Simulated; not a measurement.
## antiNiAs-structured ZrN

Method: PBE, scalar-relativistic; no spin polarisation; PAW, 420 eV, 12×12×8 k-mesh, Gaussian smearing of 0.05 eV. The datasets are the program's generated set soft_2.

```
Zr N
1.0
     3.19315    0.00000    0.00000
    -1.59657    2.76535    0.00000
     0.00000    0.00000    5.49274
Zr N
2 2
Direct
  0.33333 0.66667 0.25000
  0.66667 0.33333 0.75000
  0.00000 0.00000 0.00000
  0.00000 0.00000 0.50000
```

The start was a prototype's sites filled with these elements. The Crystallography Open Database lists the compound in space group Fm-3m (rock salt), so this is a trial structure.

```json
{"Space group": "P6_3/mmc (No. 194)", "Volume": "12.13 Å³/atom", "Band gap": "zero (metallic)", "Density of states at the Fermi level": "0.27 states/(eV·atom)", "Bader charges": "Zr 1.81; N -1.81 e", "Formation energy from the elements (0 K, uncorrected)": "-1.68 eV/atom", "Bulk modulus (Birch–Murnaghan)": "245 GPa", "Pressure derivative B0′": "4.2"}
```

A formal count (Zr⁴⁺, N³⁻) leaves 1 electron a formula unit beyond the anions' closed shells. It goes into the bands above the anion p states, which fits the metal found.

Wall-clock times with 4 atoms in the input, where recorded: PBE fixed-volume relaxation (7 runs), 5.6 to 11 s each; PBE single point, 20 s. They ran on 2 threads of Arm Neoverse V2. This isn't a like-for-like benchmark. The hosts were shared with other jobs. The program was a development build.
